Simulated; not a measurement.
Computed with an electronic-structure code, DFT PBE, scalar-relativistic, plane waves, PAW. Settings: cutoff 420 eV, Γ-centred meshes spaced at most about 0.3 Å⁻¹, and about 0.25 Å⁻¹ or finer for metals (2π included), Gaussian smearing. No spin polarisation.

All energies are static (0 K, no zero-point motion).

Question: Order these relaxed structures of Si₅P₃ by energy, lowest first, with the energy over the lowest of them.
A.

Space group Pm-3m (No. 221). a = 4.997 Å, b = 4.997 Å, c = 4.997 Å, α = 90.00°, β = 90.00°, γ = 90.00°
| atom | site | symmetry | x | y | z |
| --- | --- | --- | --- | --- | --- |
| Si | 3d | 4/mm.m | 0.5000 | 0.0000 | 0.0000 |
| Si | 1a | m-3m | 0.0000 | 0.0000 | 0.0000 |
| Si | 1b | m-3m | 0.5000 | 0.5000 | 0.5000 |
| P | 3c | 4/mm.m | 0.0000 | 0.5000 | 0.5000 |

B.

Space group P-3m1 (No. 164). a = 3.622 Å, b = 3.622 Å, c = 31.757 Å, α = 90.00°, β = 90.00°, γ = 120.00°
```
atom  site  symmetry       x       y       z
  Si    2c       3m. 0.0000  0.0000  0.9631
  Si    2d       3m. 0.6667  0.3333  0.2270
  Si    2d       3m. 0.6667  0.3333  0.3010
  Si    2d       3m. 0.3333  0.6667  0.4040
  Si    2d       3m. 0.3333  0.6667  0.3295
   P    2d       3m. 0.6667  0.3333  0.9325
   P    2c       3m. 0.0000  0.0000  0.1961
   P    2d       3m. 0.6667  0.3333  0.4350
```

C.

Space group P-43m (No. 215). a = 5.356 Å, b = 5.356 Å, c = 5.356 Å, α = 90.00°, β = 90.00°, γ = 90.00°
```tsv
atom	site	symmetry	x	y	z
Si	1a	-43m	0.0000	0.0000	0.0000
Si	4e	.3m	0.7466	0.2534	0.7466
P	3c	-42.m	0.5000	0.5000	0.0000
```

Answer: B (0 meV/atom), A (200 meV/atom), C (219 meV/atom). Counting P atoms around Si (those within 1.25 times the shortest such distance or 1.15 times the sum of covalent radii, 1.27 where that leaves under three; the shortest distance is added where it exceeds 1.18 times the sum of covalent radii; a slash parts the counts of unlike sites): B has Si 3/4 from 3.9 Å/3+3 from 3.9 Å; A has Si 4/6/12 from 3.5 Å; C has Si 3/12 from 3.8 Å. B holds Si–Si nets (shortest 2.28 Å); A holds Si–Si bonds in all directions (shortest 2.50 Å); C holds Si–Si units of three or more atoms (shortest 2.35 Å). All come from invented guesses.

The k mesh leaves some 4 meV/atom of noise in the energy of each metallic cell. No dispersion correction is applied, so the spacing and binding between layers, chains or molecules are poorly described (P-3m1), and this can change margins and order among such cells. In Pm-3m, P-43m an odd number of electrons in the primitive cell allows no gap without spin; a larger cell or a magnetic state could open one. Cells relaxed within their symmetry can be saddle points. Some candidate types were left out of the draw beforehand, so a known form may be missing.
